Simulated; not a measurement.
Computed with DFT PBE, scalar-relativistic, plane waves, PAW. Cutoff 420 eV, Γ-centred meshes of about 0.25 Å⁻¹ or finer for metals and 0.3 Å⁻¹ for insulators (2π included), Gaussian smearing. No spin polarisation.

Relaxed forms of HfH₃F:

Cell 1.

Space group Amm2 (No. 38). a = 3.413 Å, b = 5.860 Å, c = 4.742 Å, α = 90.00°, β = 90.00°, γ = 90.00°
```json
{"atom": "Hf", "site": "2a", "symmetry": "mm2", "x": "0.0000", "y": "0.0000", "z": "0.1028"}
{"atom": "H", "site": "2b", "symmetry": "mm2", "x": "0.5000", "y": "0.0000", "z": "0.9041"}
{"atom": "H", "site": "4d", "symmetry": "m..", "x": "0.0000", "y": "0.1823", "z": "0.7522"}
{"atom": "F", "site": "2b", "symmetry": "mm2", "x": "0.5000", "y": "0.0000", "z": "0.3808"}
```

Cell 2.

Space group R3m:H (No. 160). a = 5.529 Å, b = 5.529 Å, c = 5.695 Å, α = 90.00°, β = 90.00°, γ = 120.00°
| atom | site | symmetry | x | y | z |
| --- | --- | --- | --- | --- | --- |
| Hf | 3a | 3m | 0.0000 | 0.0000 | 0.5964 |
| H | 9b | .m | 0.7310 | 0.8655 | 0.3219 |
| F | 3a | 3m | 0.0000 | 0.0000 | 0.9379 |

Question: Order them by Kohn–Sham gap, widest first, and say which is lowest in energy.

Answer: Gaps on the mesh: 3.70 eV for cell 2, 2.53 eV for cell 1. Lowest in energy is cell 1; cell 2 lies 29 meV/atom higher. The widest gap doesn't belong to the lowest form. Counting F or H atoms around Hf (for each partner element, those within 1.25 times its shortest distance or 1.15 times the sum of covalent radii, where it is the nearest in units of that sum or under 1.3): cell 1 (Amm2, 9.5 Å³/atom) has Hf 8; cell 2 (R3m, 10.1 Å³/atom) has Hf 7.

Gaps are read on each cell's k mesh and can be smaller between its points; Kohn–Sham gaps at this level usually fall short of measured ones. Spin–orbit coupling, which can matter for Hf, is left out. With hydrogen, zero-point motion can shift such differences by 10 meV/atom or more. Cells relaxed within their symmetry can be saddle points. Some candidate types were left out of the draw beforehand, so a known form may be missing.

Run times: of two of the runs behind this (PBE cell relaxation; inputs of 5 atoms), the shorter needed 24 s of wall time and the longer 44 s, on one thread of AMD EPYC 7R43 (Zen 3). Launch command: `dft run input.yaml --threads 1 --pin off --max-ram 2560MiB --backend cpu --events-out ev --progress --plain --runs-dir out`. The hosts were shared, and the program was a development build.
